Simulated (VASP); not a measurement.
PrN:

```
Pr N
1.0
     0.00000    2.57500    2.57500
     2.57500    0.00000    2.57500
     2.57500    2.57500    0.00000
Pr N
1 1
Cartesian
  2.5750 2.5750 2.5750
  0.0000 0.0000 0.0000
```

The cell comes from a database or a generator and needn't be the stable form of this composition.

Base run:

- Program: VASP 6.6.1
- Functional: r2SCAN
- Potentials or basis: VASP PAW PBE potentials, release 64 (Pr, N)
- Cutoff: 520 eV
- k mesh: 6 × 6 × 6
- Occupations: gaussian, width 0.05 eV
- Spin: collinear spin, random start
- Starting moments: [2.29, 0.0] μB

Its results: band gap on the k mesh none (metal or under the smearing width); pressure -4.0 GPa.

The run is repeated on the same cell with these changes: spin from collinear spin, random start to no spin polarisation; further incar settings from ALGO = Normal; EDIFF = 1e-06; NBANDS = 20 to ALGO = Normal; EDIFF = 1e-07. What comes out?

Band gap on the k mesh 0.09 eV, indirect (least direct gap 0.12 eV); pressure -11.8 GPa.

Caveats: the PAW data sets were made with another functional, which shifts forces and pressure a little; spin-orbit coupling is left out, which moves the levels of the heavy elements; without U or exact exchange the f levels are misplaced, which can close gaps and shift moments and volumes; the magnetic or orbital state may not be the lowest (some runs).

A k mesh can miss the band edges.

Of two timed runs behind this (r2SCAN single point; inputs of 2 atoms), the shorter took 89 s of wall time and the longer 2.1 min, on one MPI rank of Intel Xeon 6975P-C (Granite Rapids). Launch command: `mpirun -np 1 vasp_std > vasp.out`. The hosts were shared, so the times are rough.
